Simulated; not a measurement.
Is this Zn3CdS4 structure a true minimum?

The cell was found from a structure generator's guess, not taken from experiment.

These are results of DFT PBE, scalar-relativistic, plane waves, PAW, not measurements. Plane waves to 420 eV, a k mesh through Γ of 8×4×6 on the computed 8-atom cell and Gaussian smearing (0.02 eV); no spin polarisation.

The cell below (8 atoms, space group Pmm2 (No. 25)) is relaxed within its symmetry.

```
CELL_PARAMETERS angstrom
3.91748 0.00000 0.00000
0.00000 7.87645 0.00000
0.00000 0.00000 5.57360
ATOMIC_POSITIONS crystal
Zn 0.50000 0.25954 0.49952
Zn 0.00000 0.50000 0.99897
Zn 0.50000 0.74046 0.49952
Cd 0.00000 0.00000 0.99807
S 0.50000 0.00000 0.28644
S 0.00000 0.26506 0.73804
S 0.50000 0.50000 0.24139
S 0.00000 0.73494 0.73804
```

For the test it was strained at random (σ = 1.5 % a component), the atoms were moved at random (σ = 0.10 Å), and all was relaxed again on a coarse 4×4×2 mesh (in the run’s order of axes) with 0.10 eV smearing, with no symmetry imposed.

Task: Is the structure stable against such a distortion?

Result: It returns, within 1 meV/atom of the unmoved cell on that mesh and with the same symmetry when read at 0.1 Å. No instability shows in this cell; modes of other wave vectors, which need another repeat, aren't tested.

Wall-clock times with 8 atoms in the input, where recorded: PBE single point, 1.7 s; PBE cell relaxation (2 runs), 14 s each. They ran on 4 threads of Intel Xeon 6975P-C (Granite Rapids). Each time covers all that its run computed. The hosts were shared, so the times are rough. The program was a development build.
